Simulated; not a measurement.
Theory: DFT PBE, scalar-relativistic, plane waves, PAW. All cells share a 420 eV cutoff and Γ-centred k meshes spaced at most about 0.3 Å⁻¹ (2π included). No spin polarisation.

Temperature and zero-point effects are left out.

Task: Order these relaxed structures of HfSn3O8 by energy, lowest first, with the energy over the lowest of them.
A. Space group Cm (No. 8), monoclinic, a = 11.326 Å, b = 4.021 Å, c = 8.045 Å, β = 110.9°. Around Hf lie 6 O at 2.07–2.15 Å and 4 Sn at 3.32–3.36 Å; Sn on its first site is surrounded by 6 O at 2.07–2.13 Å, 3 Sn at 3.32 Å and 1 Hf at 3.36 Å; around Sn on its second site lie 6 O at 2.07–2.11 Å, 1 Sn at 3.28 Å and 3 Hf at 3.32 Å; around O on its first site lie 2 Hf at 2.08 Å and 1 Sn at 2.11 Å; 8 more sites not described.
B. Space group Cmmm (No. 65), orthorhombic, a = 7.361 Å, b = 10.268 Å, c = 3.582 Å. Around Hf lie 8 O at 2.20–2.23 Å; around Sn on a site of symmetry 2/m lie 8 O at 2.21–2.25 Å; around Sn on a site of symmetry mmm lie 8 O at 2.21–2.25 Å; O on a site of symmetry m2m has 2 Hf at 2.20 Å, 2 Sn at 2.25 Å and 6 O at 2.56 Å; 2 more sites not described.

Result: A (0 meV/atom), B (177 meV/atom). Counting O atoms around Hf and Sn (those within 1.25 times the shortest such distance or 1.15 times the sum of covalent radii, 1.27 where that leaves under three): A has Hf 6, Sn 6; B has Hf 8, Sn 8. Origin: A, invented, then shaken at random and relaxed again; B, invented. Shaken at random and relaxed again, B falls into A, 177 meV/atom lower, so it is a saddle point or a shallow minimum.

These runs have no spin–orbit coupling, which can matter for Hf. Cells without such a test can be saddle points. Some types were kept out of the candidates beforehand, so the set may lack a known form.
